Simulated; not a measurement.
Theory: DFT PBE, scalar-relativistic, plane waves, PAW. All cells share a 420 eV cutoff and Γ-centred k meshes spaced about 0.3 Å⁻¹ or finer (0.25 for metals, 2π included). No spin polarisation.

Relaxed structures of Ti3Te3Mo2, with energies over the first row. Coordination counts Te atoms around Mo and Ti (those within 1.25 times the shortest such distance or 1.15 times the sum of covalent radii, 1.27 where that leaves under three; a plus sign parts nearer from farther groups; the shortest distance is added where it exceeds 1.18 times the sum of covalent radii; a slash parts the counts of unlike sites).

```json
{"#": "1", "form": "P-62m", "sites": "Ti 3g; Te 3f; Mo 2c", "V (Å³/atom)": "20.9", "coordination": "Ti 2+4, Mo 3", "ΔE (meV/atom)": "0"}
{"#": "2", "form": "R32", "sites": "Ti 9d; Te 9e; Mo 6c", "V (Å³/atom)": "18.9", "coordination": "Ti 2+2+2, Mo 6", "ΔE (meV/atom)": "85"}
{"#": "3", "form": "Pmmm", "sites": "Ti 2t, 1b; Te 1d, 1e, 1g; Mo 2q", "V (Å³/atom)": "18.4", "coordination": "Ti 6, Mo 6", "ΔE (meV/atom)": "110"}
{"#": "4", "form": "P-6m2", "sites": "Ti 3k; Te 3j; Mo 1b, 1e", "V (Å³/atom)": "20.6", "coordination": "Ti 4, Mo 6/6 from 3.7 Å", "ΔE (meV/atom)": "123"}
```

A further structure, relaxed alike:

```xyz
8
Lattice="3.5015 0.0000 0.0000 0.0000 4.5148 0.0000 0.0000 0.0000 9.3307" Properties=species:S:1:pos:R:3 pbc="T T T"
Ti    1.7507    0.0000    0.0000
Ti    0.0000    2.2574    4.6654
Ti    0.0000    2.2574    0.0000
Te    1.7507    2.2574    2.1440
Te    1.7507    2.2574    7.1867
Te    1.7507    0.0000    4.6654
Mo    0.0000    0.0000    2.2323
Mo    0.0000    0.0000    7.0985
```

Q: Where does it fall in the ranking, and at what energy?

A: It falls between rows 1 and 2, 50 meV/atom above row 1, with space group Pmmm (No. 47) and 18.4 Å³/atom. Counting Te atoms around Mo and Ti, this cell has Ti 4/8, Mo 6 and row 1 has Ti 2+4, Mo 3. Around Ti on its first site lie 4 Mo at 2.84 Å, 4 Ti at 2.86 Å, 4 Te at 3.11 Å and 2 Ti at 3.50 Å; Ti on its second site has 4 Te at 2.86 Å, 4 Te at 3.07 Å, 4 Mo at 3.32 Å and 2 Ti at 3.50 Å; Te on a site of symmetry mm2 has 2 Ti at 2.77 Å, 4 Mo at 2.86 Å, 4 Ti at 3.07–3.11 Å and 4 Te at 3.38–3.50 Å; around Mo lie 2 Ti at 2.84 Å, 6 Te at 2.86–3.00 Å, 4 Ti at 3.17–3.32 Å and 2 Mo at 3.50 Å; 2 more sites not described.

The k mesh leaves some 4 meV/atom of noise in the energy of each metallic cell. Spin–orbit coupling, which can matter for Te, is left out. Trial moments fell under 0.15 μB along the way in P-62m, Pmmm, R32 and P-6m2; another start might hold them. With atoms moved at random, row 1 came back. Row 2, row 3, row 4 and the further cell had no clear such test and can be saddle points.

Wall times, where recorded: PBE single point (5 runs, 8 atoms), 26 to 82 s each on one thread; PBE cell relaxation (5 runs, 8 atoms), 3.2 to 5.9 min each on one thread; PBE phonon run, 12 min on 3 threads. They ran on Intel Xeon Platinum 8259CL (Skylake/Cascade Lake). Launch command of the longest: `dft run input.yaml --threads 3 --pin off --max-ram 7680MiB --backend cpu --events-out ev --progress --plain --runs-dir out`. Each time covers all that its run computed. The hosts were shared, and the program was a development build.
